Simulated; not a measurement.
**Ta, hcp: geometry optimisation**

All numbers below come from DFT, PBE, plane waves (420 eV) with PAW, scalar-relativistic.

k-point mesh 12×12×7, Fermi-Dirac smearing 0.1 eV, no spin polarisation. Cell and atoms relax.

Starting structure:

```
Ta
1.0
     2.94513    0.00000    0.00000
    -1.47256    2.55056    0.00000
     0.00000    0.00000    4.80940
Ta
2
Cartesian
  0.0000 1.7004 1.2023
  1.4726 0.8502 3.6070
```

The pressure at the start is 7.5 GPa. By how much does the volume change?

From 18.06 to 18.74 Å³ per atom, 3.7 %. The final cell has a = 2.899 Å, c = 5.151 Å (c/a = 1.777).

How much energy does the relaxation gain?

59.8 meV per atom.

Time and hardware: the PBE relaxation behind this (2 atoms in its input) took 21 s of wall time on one thread (processor not recorded). The program was a development build.
